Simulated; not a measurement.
LaP built on the zincblende prototype was relaxed with 5 functionals, cell and atoms free, the symmetry of the start kept (meshes: PBE 6×6×6, r2SCAN 6×6×6, PBEsol 6×6×6, LDA 6×6×6, HSE06 4×4×4). (Calculated; spin-unpolarised; the phase may be known or hypothetical.)

The PBE result:
```
CELL_PARAMETERS angstrom
0.00000 3.31255 3.31255
3.31255 0.00000 3.31255
3.31255 3.31255 0.00000
ATOMIC_POSITIONS crystal
La 0.00000 0.00000 0.00000
P 0.25000 0.25000 0.25000
```

The symmetry is F-43m (No. 216, cubic); conventional cell a = 6.625 Å, 36.35 Å³ an atom. La has 4 P at 2.87 Å; P has 4 La at 2.87 Å.

Question: How does the cell change with r2SCAN?

Answer: a = 6.633 Å; the volume differs by +0.3 % from PBE's. La is surrounded by 4 P at 2.87 Å; P is surrounded by 4 La at 2.87 Å.

Question: What lattice does PBEsol give?

Answer: a = 6.547 Å; the volume differs by -3.5 % from PBE's. La has 4 P at 2.83 Å; P has 4 La at 2.83 Å.

Question: Held at the r2SCAN cell, what mean stress does LDA find, and does its sign point to its own minimum?

Answer: Yes. LDA -2.84 GPa, and its relaxed volume is -6.0 % from r2SCAN's. Compression counts positive, so a positive stress asks for a larger cell.

Wall time of the runs with 2 atoms in the input: LDA single point, 1.7 s; PBE band structure, 2 s; LDA relaxation, 3.6 s; PBEsol relaxation, 3.8 s; PBE relaxation, 5.4 s; r2SCAN relaxation, 8 s; HSE06 relaxation, 41 s. They ran on 2 threads of Arm Neoverse V2. The times give a sense of scale, and aren't a controlled comparison. The hosts were shared with other jobs. The program was a development build.
